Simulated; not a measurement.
An input:

```yaml
crystal:
  lattice:
    - [0.0, 2.3564627348, 2.3564627348]
    - [2.3564627348, 0.0, 2.3564627348]
    - [2.3564627348, 2.3564627348, 0.0]
  atoms:
    - { symbol: Lu, position: [0.0, 0.0, 0.0] }
hamiltonian:
  xc: pbesol
  pseudopotentials:
    kind: paw
    paw:
      Lu: "pseudopotentials/Lu.paw"
basis:
  ecutwfc: 420
  fft_grid_basis: typed
kpoints:
  mp_grid: { grid: [13, 13, 13], shift: [0, 0, 0] }
magnetization:
  spin_polarized: false
scf:
  occupations: { method: fermi_dirac, width: 0.1 }
  lower_state_search: "off"
output:
  stress: true
```

and its output:

```
Warning: the record states the generating functional pbe (its physics header spells it `PBE`), which answers neither for hamiltonian.xc's functional nor for the pbesol family's — results may be inconsistent (PPs are generated against a specific XC)
Engine: dft, x86_64-unknown-linux-gnu
Pseudopotentials: kind: paw
Pseudopotential: Lu, paw, valence charge 25, recommended cutoff 420 eV (normal) 
Functional definition: PBEsol
  exchange = pbesol_x
  correlation = pbesol_c
Crystal: 1 atoms, lattice volume = 26.170 Å³
Basis set: ecut = 420 eV, 531 PW (Γ)
Bands: 17, of which v1, the nominal top of the filled ones, is band 13 counted from 1 (12 counted from 0)
Symmetry: 48 space group operations
Space group: Fm-3m (ITA 225), of the structure as read, at distance tolerance 3.0e-5 Å
k-points: 84 of 2197
Non-local potential: Lu, projectors of the file, l = 0: 3, l = 1: 2, l = 2: 2, l = 3: 3
PAW form: soft (Blöchl's): semilocal exchange-correlation on the pseudo side does not see the compensation charge
PAW frozen core: Lu, regenerated for the run's functional, and the local potential with it (the file was generated under x = pbe(κ = 0.804, μ = 0.2195149727645171), c = pbe(β = 0.06672455060314922))
PAW one-centre angular grid: Lu, 590 points (default); XC on 64 Gauss nodes
Initial density: superposition of atomic densities (neutral atoms: chi_scale 0, normalization atom), corrected by the library's trained network
Initial wavefunctions: pseudopotential atomic-orbital guess
Functional: x = pbesol(κ = 0.804, μ = 0.12345679012345678), c = pbesol(β = 0.046)
SCF iter   1: F=—  HF=-14611.468680 eV  |F-HF|=—  |Δ(HF+E_count)|=         —  Δρ=2.54e-3  dr2=1.07e-3  ethr=1.77e-3  ⟨swp⟩=5.2  Hψ=7908  notcnv=0
SCF iter   2: F=—  HF=-14611.465301 eV  |F-HF|=—  |Δ(HF+E_count)|=   3.38e-3  Δρ=1.79e-3  dr2=5.67e-4  ethr=4.27e-6  ⟨swp⟩=3.6  Hψ=4289  notcnv=0
SCF iter   3: F=—  HF=-14611.464890 eV  |F-HF|=—  |Δ(HF+E_count)|=   4.12e-4  Δρ=7.70e-4  dr2=5.86e-5  ethr=2.27e-6  ⟨swp⟩=3.1  Hψ=2951  notcnv=0
SCF iter   4: F=—  HF=-14611.464904 eV  |F-HF|=—  |Δ(HF+E_count)|=   1.38e-5  Δρ=4.39e-4  dr2=1.96e-5  ethr=2.35e-7  ⟨swp⟩=2.1  Hψ=2399  notcnv=0
SCF iter   5: F=—  HF=-14611.464921 eV  |F-HF|=—  |Δ(HF+E_count)|=   1.79e-5  Δρ=6.51e-5  dr2=8.66e-7  ethr=7.84e-8  ⟨swp⟩=2.1  Hψ=2533  notcnv=0
SCF iter   6: F=—  HF=-14611.464920 eV  |F-HF|=—  |Δ(HF+E_count)|=   1.13e-6  Δρ=4.52e-5  dr2=2.61e-7  ethr=3.46e-9  ⟨swp⟩=2.2  Hψ=2629  notcnv=0
SCF iter   7: F=-14611.464920 eV  HF=-14611.464920 eV  |F-HF|=5.33e-8  |Δ(HF+E_count)|=   5.08e-7  Δρ=2.87e-6  dr2=1.65e-9  ethr=4.00e-10  ⟨swp⟩=7.0  Hψ=7597  notcnv=0
SCF 1 converged in 7 iterations: F = -14611.464920 eV  dr2 = 1.65e-9
SCF converged after 7 iterations
Free energy (F): -14611.464920 eV
Harris-Foulkes:  -14611.464920 eV  (|F-HF|=5.33e-8)
Internal energy: -14611.423925 eV  (E = F + TS)
E sigma→0 (E₀):  -14611.444422 eV
Entropy (-TS):   -0.040995 eV (-40.995 meV/atom)
Fermi energy:    15.363602 eV
--- Per-component energies (eV) ---
  E_band       = 41.316929
  E_kinetic    = 421.004835
  E_local      = -6479.194251  (includes V_loc(G=0)·N_el)
  E_nonlocal   = 582.390826
  E_hartree    = 2713.661502
  E_xc         = -216.921753
  E_vxc        = -258.096238  (∫ρ·V_xc dr)
  E_paw        = -7255.942674  (= ΣΔE_a)
  E_vpaw       = 347.890293  (= ΣTr[D̂ρ^β])
  E_aug_tail   = 0.000032  (compensation charges beyond the density's cutoff)
  E_ewald      = -4377.614609
  E_core_change = 1.192168  (= ΣΔE_core)
  E_smearing   = -0.040995  (= −TS)
  E_closure    = 0.000000  (closes the sum)
  Σ components = -14611.464920   (vs F -14611.464920, Δ=0.00e0)
--- Stress (GPa, compression-positive) ---
        1.999409      -0.000000      -0.000000
       -0.000000       1.999409       0.000000
        0.000000       0.000000       1.999409
  P = ⅓ Tr σ = 1.9994 GPa (19.994 kbar)
```

The PBEsol equation of state behind this took 0.69 s (wall time) on 2 threads of Intel Xeon 6975P-C (Granite Rapids). The host was shared, and the program was a development build.
